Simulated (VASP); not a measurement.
Runs of VASP 6.6.1 on GaF. Symmetry: F-43m, No. 216, cubic system. Conventional cell: a = 5.154 Å, b = 5.154 Å, c = 5.154 Å, α = 90.00°, β = 90.00°, γ = 90.00°. Ga (site symmetry -43m) is surrounded by 4 F at 2.23 Å. F (site symmetry -43m) is surrounded by 4 Ga at 2.23 Å. The cell was built by a generator and needn't be a form met in nature.

```tsv
task	level	spin	cell	k mesh	cutoff (eV)	smearing	gap on the mesh (eV)	pressure (GPa)	relaxed volume (Å³/atom)
band structure	r2SCAN	off	as given	9 × 9 × 9	520	fermi-dirac 0.05 eV	(b)	12.4	-
relaxation of cell and atoms	optB86b-vdW	off	relaxed	9 × 9 × 9	600	fermi-dirac 0.05 eV	2.27	0.0	22.05
band structure	TB-mBJ	off	as given	9 × 9 × 9	520	fermi-dirac 0.05 eV	1.08	-	-
relaxation of cell and atoms	r2SCAN+D3(BJ)	off	relaxed	9 × 9 × 9	600	gaussian 0.05 eV	2.44	0.0	(a)
```

Alike in all rows: potentials or basis VASP PAW PBE potentials, release 64 (Ga_d, F).

**Question.** Estimate the missing entries.

**Answer.** (a) 22.14; (b) 1.15.

Caveats: the PAW data sets were made with another functional, which shifts forces and pressure a little; the mesh misses the band edges, which the band path finds closer together (some runs); the volume moved by over 15 % at a fixed basis, so the end points are rough (some runs); an odd mesh through Γ misses points on the zone boundary, where band edges often lie (some runs).

A k mesh can miss the band edges, and the runs leave out spin-orbit coupling on Ga.

Not every run made on this cell is shown here.

Wall times with 2 atoms in the input: TB-mBJ band structure, 74 s; r2SCAN band structure, 2.9 min; optB86b-vdW cell relaxation, 4.7 min; r2SCAN+D3(BJ) cell relaxation, 4.9 min. They ran on one MPI rank of various Intel Xeon processors. Launch command: `mpirun -np 1 vasp_std > vasp.out`. The times give a sense of scale, and aren't a controlled comparison. The hosts were shared with other jobs, which can slow a run.
